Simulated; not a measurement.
# Structures of Ba2S3: which is lowest?

Plane-wave DFT with scalar-relativistic PAW potentials, cutoff 420 eV, Γ-centred meshes chosen by cell and gap, Gaussian smearing with energies taken to zero width. Every cell was relaxed (cell and atoms) in a run of its own, within the symmetry of its start. Functional: PBE.

Relaxed structures (starts from databases or built by putting these elements on another compound's sites):
A. R-3m, 5 atoms in the computed cell, a = 4.575 Å, c = 23.748 Å; sites (symmetry × multiplicity) Ba 3m × 6, S -3m × 3 + 3m × 6; start: built
B. R-3c, 10 atoms in the computed cell, a = 7.667 Å, c = 21.384 Å; sites (symmetry × multiplicity) Ba 3. × 12, S .2 × 18; start: built
C. P-3m1, 5 atoms in the computed cell, a = 5.372 Å, c = 6.464 Å; sites (symmetry × multiplicity) Ba 3m. × 2, S -3m. × 1 + 3m. × 2; start: built

Problem. Rank them by energy. Could pressure change the order?

Solution.
```csv
structure,group,E − E(lowest) (meV/atom),V (Å³/atom),gap on mesh (eV)
A,R-3m,0.0,28.70,0.00
C,P-3m1,196,32.31,0.00
B,R-3c,278,36.29,0.00
```

A is lowest, 196 meV/atom under C. The lowest is also the densest of these, so pressure wouldn't bring one of the others in at first order. Other structures may lie lower than all of these, and vibrations aren't counted.

Spin-orbit coupling is left out, which matters for the bands of heavy elements. Spin polarisation was left out, and a magnetic state may lie lower.

Run times: 3 timed runs behind this (PBE cell relaxation; inputs of 5 to 10 atoms) took 54 s to 3.6 min of wall time each, on one thread of AMD EPYC 9B45 (Zen 5) or Arm Neoverse V2. Launch command: `dft run input.yaml --threads 1 --pin off --max-ram 2560MiB --backend cpu --events-out ev --progress --plain --runs-dir out`. The hosts were shared with other jobs. The program was a development build.
